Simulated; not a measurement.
All numbers below come from DFT PBE, scalar-relativistic, plane waves, PAW. All cells share a 420 eV cutoff and Γ-centred k meshes spaced about 0.3 Å⁻¹ or finer (0.25 for metals, 2π included). Collinear spin where magnetic atoms keep a moment.

All energies are static (0 K, no zero-point motion).

Two forms of Cr₃As₂ were relaxed alike.

A. (ferromagnetic moments up to 2.5 μB) Space group P-3m1 (No. 164), trigonal, a = 3.935 Å, c = 5.787 Å. Around Cr on a site of symmetry 3m lie 4 As at 2.38–2.46 Å and 6 Cr at 2.87–3.04 Å; around Cr on a site of symmetry -3m lie 6 As at 2.62 Å and 6 Cr at 3.04 Å; As is surrounded by 4 Cr at 2.38–2.46 Å and 3 Cr at 2.62 Å.

B. (ferromagnetic moments up to 1.7 μB) Space group P4mm (No. 99), tetragonal, a = 3.503 Å, c = 6.245 Å. Cr on a site of symmetry 2mm has 4 As at 2.47–2.59 Å, 4 Cr at 2.48 Å and 2 Cr at 2.68 Å; Cr on a site of symmetry 4mm is surrounded by 5 As at 2.48 Å and 4 Cr at 2.68 Å; As on its first site has 5 Cr at 2.47–2.48 Å; around As on its second site lie 8 Cr at 2.48–2.59 Å.

**Question.** Which would you expect to be lower, and how large is the difference?

**Answer.** B is lower, by 45 meV/atom. A has the anti-La2O3 (A sesquioxide) type, space group P-3m1 (No. 164), 15.5 Å³/atom and no gap on its mesh; B has space group P4mm (No. 99), 15.3 Å³/atom and no gap. Counting As atoms around Cr (those within 1.25 times the shortest such distance or 1.15 times the sum of covalent radii; a slash parts the counts of unlike sites), A has Cr 4/6 and B has Cr 4/5. Even the lower one lies +0.07 eV/atom against the reference forms of the elements (uncorrected), so neither is stable at this level. Both come from trial cells of a structure search, whose lowest cell (P-6m2, 14.3 Å³/atom) lies 96 meV/atom below the lower of the two.

Another magnetic order may lie lower. Cells relaxed within their symmetry can be saddle points. Some types were kept out of the candidates beforehand, so the set may lack a known form.

Run times: 3 of the runs behind this (PBE cell relaxation; inputs of 5 atoms) took 3.6 to 9.7 min of wall time each, on one thread of Arm Neoverse V1. Launch command: `dft run input.yaml --threads 1 --pin off --max-ram 2560MiB --backend cpu --events-out ev --progress --plain --runs-dir out`. The hosts were shared with other jobs. The program was a development build.
